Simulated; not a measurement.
Input

```yaml
crystal:
  lattice:
    - [0.0, 2.5411798192, 2.5411798192]
    - [2.5411798192, 0.0, 2.5411798192]
    - [2.5411798192, 2.5411798192, 0.0]
  atoms:
    - { symbol: Pb, position: [0.0, 0.0, 0.0] }
hamiltonian:
  xc: revpbe
  pseudopotentials:
    kind: paw
    paw:
      Pb: "pseudopotentials/Pb.paw"
basis:
  ecutwfc: 420
  fft_grid_basis: typed
kpoints:
  mp_grid: { grid: [18, 18, 18], shift: [0, 0, 0] }
magnetization:
  spin_polarized: false
scf:
  occupations: { method: fermi_dirac, width: 0.1 }
output:
  stress: true
```

and its output:

```
Engine: dft, x86_64-unknown-linux-gnu
Pseudopotentials: kind: paw
Pseudopotential: Pb, paw, valence charge 14, recommended cutoff 420 eV (normal) 
Functional definition: revPBE
  parameter kappa = 1.245
  parameter beta = 0.06672455060314922
  exchange = pbe_x(kappa = kappa, mu = beta*pi^2/3)
  correlation = pbe_c(beta = beta)
Crystal: 1 atoms, lattice volume = 32.820 Å³
Basis set: ecut = 420 eV, 645 PW (Γ)
Bands: 11, of which v1, the nominal top of the filled ones, is band 7 counted from 1 (6 counted from 0)
Symmetry: 48 space group operations
Space group: Fm-3m (ITA 225), of the structure as read, at distance tolerance 3.2e-5 Å
k-points: 195 of 5832
Non-local potential: Pb, projectors of the file, l = 0: 2, l = 1: 2, l = 2: 2, l = 3: 2
PAW form: soft (Blöchl's): semilocal exchange-correlation on the pseudo side does not see the compensation charge
PAW frozen core: Pb, regenerated for the run's functional, and the local potential with it (the file was generated under x = pbe(κ = 0.804, μ = 0.2195149727645171), c = pbe(β = 0.06672455060314922))
PAW one-centre angular grid: Pb, 590 points (default); XC on 64 Gauss nodes
Initial density: superposition of atomic densities (neutral atoms: chi_scale 0, normalization atom), corrected by the library's trained network
Initial wavefunctions: pseudopotential atomic-orbital guess
Functional: x = revpbe(κ = 1.245, μ = 0.2195149727645171), c = pbe(β = 0.06672455060314922)
SCF iter   1: F=—  HF=-11917.287321 eV  |F-HF|=—  |Δ(HF+E_count)|=         —  Δρ=1.46e-3  dr2=6.80e-4  ethr=1.77e-3  ⟨swp⟩=5.5  Hψ=13908  notcnv=0
SCF iter   2: F=—  HF=-11917.286621 eV  |F-HF|=—  |Δ(HF+E_count)|=   7.01e-4  Δρ=5.17e-4  dr2=8.70e-5  ethr=4.86e-6  ⟨swp⟩=2.0  Hψ=4840  notcnv=0
SCF iter   3: F=—  HF=-11917.286627 eV  |F-HF|=—  |Δ(HF+E_count)|=   6.46e-6  Δρ=1.28e-4  dr2=3.23e-6  ethr=6.21e-7  ⟨swp⟩=2.1  Hψ=3419  notcnv=0
SCF iter   4: F=—  HF=-11917.286635 eV  |F-HF|=—  |Δ(HF+E_count)|=   7.82e-6  Δρ=5.11e-5  dr2=7.48e-7  ethr=2.31e-8  ⟨swp⟩=2.0  Hψ=3503  notcnv=0
iter 5 did not close the SCF: its close was put off for the readings that it lacked (scf_convergence_deferred on its scf_iter line)
SCF iter   5: F=-11917.286635 eV  HF=-11917.286635 eV  |F-HF|=4.56e-9  |Δ(HF+E_count)|=   3.39e-7  Δρ=4.27e-6  dr2=5.22e-9  ethr=5.34e-9  ⟨swp⟩=2.0  Hψ=3318  notcnv=0
SCF iter   6: F=-11917.286635 eV  HF=-11917.286635 eV  |F-HF|=8.55e-11  |Δ(HF+E_count)|=   6.07e-9  Δρ=6.16e-7  dr2=6.30e-11  ethr=3.73e-11  ⟨swp⟩=1.5  Hψ=6754  notcnv=0
SCF 1 converged in 6 iterations: F = -11917.286635 eV  dr2 = 6.30e-11
SCF converged after 6 iterations
Free energy (F): -11917.286635 eV
Harris-Foulkes:  -11917.286635 eV  (|F-HF|=8.55e-11)
Internal energy: -11917.266684 eV  (E = F + TS)
E sigma→0 (E₀):  -11917.276659 eV
Entropy (-TS):   -0.019951 eV (-19.951 meV/atom)
Fermi energy:    9.962928 eV
--- Per-component energies (eV) ---
  E_band       = -50.879576
  E_kinetic    = 287.917299
  E_local      = -1067.403417  (includes V_loc(G=0)·N_el)
  E_nonlocal   = 349.375745
  E_hartree    = 422.674240
  E_xc         = -220.637403
  E_vxc        = -131.735444  (∫ρ·V_xc dr)
  E_paw        = -10416.218191  (= ΣΔE_a)
  E_vpaw       = -334.382556  (= ΣTr[D̂ρ^β])
  E_aug_tail   = 0.000054  (compensation charges beyond the density's cutoff)
  E_ewald      = -1273.030349
  E_core_change = 0.055338  (= ΣΔE_core)
  E_smearing   = -0.019951  (= −TS)
  E_closure    = 0.000000  (closes the sum)
  Σ components = -11917.286635   (vs F -11917.286635, Δ=0.00e0)
--- Stress (GPa, compression-positive) ---
        0.140324       0.000000       0.000000
        0.000000       0.140324      -0.000000
        0.000000      -0.000000       0.140324
  P = ⅓ Tr σ = 0.1403 GPa (1.403 kbar)
```

Timing: the revPBE equation of state behind this needed 6.4 s on one thread (processor not recorded). The program was a development build.
